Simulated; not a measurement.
Suppose In3SbO4 takes space group P4/mmm (No. 123), with In on 2h and 1b; Sb on 1a; O on 2g, 1c and 1d. The cell of In3SbO4 is invented: species swapped into a database cell of CaCd3O4, with Sb on the Ca sites and In on the Cd sites.

The calculation used an electronic-structure code, DFT PBE, scalar-relativistic, plane waves, PAW. Cutoff 420 eV, Γ-centred mesh, Gaussian smearing, no spin polarisation.

Energies over the elements count from the elements' standard structures at the same level (O₂ as a molecule), with no fitted energy shifts.

Question: Predict the relaxed structure.

Answer:

Space group P4/mmm (No. 123). a = 3.320 Å, b = 3.320 Å, c = 11.430 Å, α = 90.00°, β = 90.00°, γ = 90.00°
```tsv
atom	site	symmetry	x	y	z
In	2h	4mm	0.5000	0.5000	0.7503
In	1b	4/mmm	0.0000	0.0000	0.5000
Sb	1a	4/mmm	0.0000	0.0000	0.0000
O	2g	4mm	0.0000	0.0000	0.3152
O	1c	4/mmm	0.5000	0.5000	0.0000
O	1d	4/mmm	0.5000	0.5000	0.5000
```

In on a site of symmetry 4mm is surrounded by 4 O at 2.46 Å and 2 O at 2.85–2.86 Å; around In on a site of symmetry 4/mmm lie 2 O at 2.11 Å and 4 O at 2.35 Å; Sb is surrounded by 4 O at 2.35 Å; O on a site of symmetry 4mm has 1 In at 2.11 Å and 4 In at 2.46 Å; 2 more sites not described. Another local minimum with the same sites may exist.

Question: Where does its energy lie, and is it a metal?

Answer: The energy over the elements is −0.84 eV/atom and the gap on the 10×10×4 mesh of the 8-atom cell is 0 eV (the bands overlap slightly).

The last run used Gaussian smearing of 0.10 eV. Spin–orbit coupling, which can matter for Sb, is left out. The zero gap may come from the functional, which often closes small gaps, or the cell may be a true semimetal. Symmetry constrained the relaxation, so the result can be a saddle point. Another cell of the same search, in P1, lies 227 meV/atom lower, so this cell isn't the stable form at this level.

Run times: 3 of the runs behind this (PBE cell relaxation; inputs of 8 atoms) needed 71 s to 3.8 min of wall time each, on 1 to 4 threads of Intel Xeon Platinum 8259CL (Skylake/Cascade Lake). Launch command of the longest: `dft run input.yaml --threads 1 --pin off --max-ram 2560MiB --backend cpu --events-out ev --progress --plain --runs-dir out`. The hosts were shared with other jobs. The program was a development build.
